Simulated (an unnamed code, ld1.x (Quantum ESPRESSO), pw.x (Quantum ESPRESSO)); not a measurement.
**From atom to crystal: PAW potential for Be (Z = 4)**

Be, PAW, made with ld1.x (Quantum ESPRESSO) 7.5 (PBEsol, scalar-relativistic). Core [He], reference 2s1.75 2p0.25. Waves: 2s (bound): rcut 1.50, rcutus 1.70 bohr; 2s channel at 4.85 Ry: rcut 1.50, rcutus 1.70 bohr; 2p (bound): rcut 4.10, rcutus 4.35 bohr; 2p channel at 1.4 Ry: rcut 4.10, rcutus 4.35 bohr; 3d channel at 0.4 Ry: rcut 3.55, rcutus 4.10 bohr. Local part: all-electron potential smoothed inside 1.65 bohr (lloc = -1). Core correction: a·sin(br)/r model core inside 1.30 bohr. Augmentation charge: PSQ, inside the norm-conserving radii.

Atomic tests: cutoffs needed: 8 Ry and 12 Ry (the cutoffs (Ry, on a coarse ladder) from which the occupation-weighted sum of valence levels, in a spherical-Bessel basis at the reference potential, stays within 10 and 1 mRy of its value at 400 Ry); ghost test: no extra level below or beside the all-electron valence levels (s, p, d, f tested) (spherical-Bessel basis up to 400 Ry, 20 bohr box); largest excitation error: +5.9 meV (all-electron minus pseudo) for 2s0 2p1, out of 6 test configurations.

Crystal test: diamond Be in pw.x 7.5, no spin, 9³ k-points, Fermi–Dirac smearing 0.01 Ry, cutoffs 40/320 Ry. The lattice is a test structure that the element need not adopt, and mesh and smearing are coarse.

pw.x input:

```
&control
  calculation='scf', prefix='x', pseudo_dir='./', outdir='./tmp', tstress=.true., disk_io='none'
/
&system
  ibrav=0, nat=2, ntyp=1, ecutwfc=40, ecutrho=320, nbnd=9,
  occupations='smearing', smearing='fd', degauss=0.01
/
&electrons
  conv_thr=1e-09, mixing_beta=0.4, electron_maxstep=70
/
ATOMIC_SPECIES
Be 1.0 Be.UPF
CELL_PARAMETERS angstrom
  0.00000000 2.44034798 2.44034798
  2.44034798 0.00000000 2.44034798
  2.44034798 2.44034798 0.00000000
ATOMIC_POSITIONS crystal
Be 0.0000 0.0000 0.0000
Be 0.2500 0.2500 0.2500
K_POINTS automatic
9 9 9 0 0 0
```

```bash
pw.x < Be.scf.in > Be.scf.out
```

Problem. How does the run end?

Solution. Failed: no self-consistency to 1e-9 Ry within 70 iterations. The largest radius (4.35 bohr) exceeds half the bond length (2.00 bohr), so the spheres overlap, which is one possible source of error among others. The log shows:

```
     scf convergence threshold =      1.0E-09
     Exchange-correlation= SLA  PW   PSX  PSC
     number of k points=    35  Fermi-Dirac smearing, width (Ry)=  0.0100
     iteration #  1     ecut=    40.00 Ry     beta= 0.40
     total energy              =     -13.00390579 Ry
     estimated scf accuracy    <       0.00542012 Ry
     iteration #  2     ecut=    40.00 Ry     beta= 0.40
     total energy              =     -13.01095749 Ry
     estimated scf accuracy    <       0.00185851 Ry
     iteration #  3     ecut=    40.00 Ry     beta= 0.40
     total energy              =     -13.01262374 Ry
     estimated scf accuracy    <       0.00007368 Ry
     iteration #  4     ecut=    40.00 Ry     beta= 0.40
     c_bands:  1 eigenvalues not converged
     c_bands:  1 eigenvalues not converged
     total energy              =     -13.01315277 Ry
     estimated scf accuracy    <       0.00007248 Ry
     [... 62 iterations left out ...]
     iteration # 67     ecut=    40.00 Ry     beta= 0.40
     c_bands:  1 eigenvalues not converged
     c_bands:  2 eigenvalues not converged
     [... 16 repeated lines left out ...]
     total energy              =     -13.01341984 Ry
     estimated scf accuracy    <       0.00013948 Ry
     iteration # 68     ecut=    40.00 Ry     beta= 0.40
     [... 13 repeated lines left out ...]
     total energy              =     -13.01385332 Ry
     estimated scf accuracy    <       0.00010006 Ry
     iteration # 69     ecut=    40.00 Ry     beta= 0.40
     [... 31 repeated lines left out ...]
     total energy              =     -13.01132729 Ry
     estimated scf accuracy    <       0.00030003 Ry
     iteration # 70     ecut=    40.00 Ry     beta= 0.40
     [... 13 repeated lines left out ...]
     total energy              =     -13.01326968 Ry
     estimated scf accuracy    <       0.00010904 Ry
     convergence NOT achieved after  70 iterations: stopping
     Message from routine punch:
     Nothing written, as per user request (disk_io='none')
```
